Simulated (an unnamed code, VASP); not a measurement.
One calculation of GaN, two programs

The input INCAR:

```
PREC = Accurate
ENCUT = 520
EDIFF = 1E-7
ISMEAR = 0
SIGMA = 0.05
LREAL = False
LASPH = True
NELM = 80
ALGO = Normal
ISIF = 2
LWAVE = False
LCHARG = False
LDIPOL = True
IDIPOL = 3
DIPOL = 0.5 0.5 0.257
GGA = PE
IVDW = 12
NBANDS = 16
```

File KPOINTS:

```
regular mesh
0
Gamma
  9 9 1
```

The input POSCAR:

```
GaN
1.0
    3.2066588448      0.0000000000      0.0000000000
   -1.6033294224      2.7770480208      0.0000000000
    0.0000000000      0.0000000000     17.5000000000
Ga N
1 1
Direct
    0.3333333333      0.6666666667      0.2571428571
    0.6666666667      0.3333333333      0.2571428571
```

Input for the unnamed code:

```yaml
crystal:
  lattice:
    - [3.2066588448, 0.0, 0.0]
    - [-1.6033294224, 2.7770480208, 0.0]
    - [0.0, 0.0, 17.5]
  atoms:
    - { symbol: Ga, position: [0.3333333333, 0.6666666667, 0.2571428571] }
    - { symbol: "N", position: [0.6666666667, 0.3333333333, 0.2571428571] }
basis:
  ecutwfc: 420
kpoints:
  mp_grid: { grid: [9, 9, 1] }
hamiltonian:
  xc: pbe
  dispersion: d3bj
scf:
  occupations: { method: gaussian, width: 0.05 }
output:
  forces: true
  eigenvalues: true
efield:
  axis: 3
  dipole_correction: true
  ramp_width: 0.04
```

Alike in both runs: task single point; functional PBE; dispersion D3(BJ); k mesh 9 × 9 × 1; occupations gaussian, width 0.05 eV; no spin polarisation.

|  | VASP | unnamed code |
| --- | --- | --- |
| version | VASP 6.6.1 | unnamed code |
| potentials or method | VASP PAW PBE potentials, release 64 (Ga_d, N) | scalar-relativistic, plane waves, PAW |
| plane-wave cutoff (eV) | 520 | 420 |
| valence electrons in the cell | 18 | 18 |

|  | VASP | unnamed code | unnamed code less VASP |
| --- | --- | --- | --- |
| gap on the k mesh at the Fermi level (eV) | 2.19 | 2.18 | -0.002 |
| least direct gap on the mesh (eV) | 2.48 | 2.47 | -0.012 |
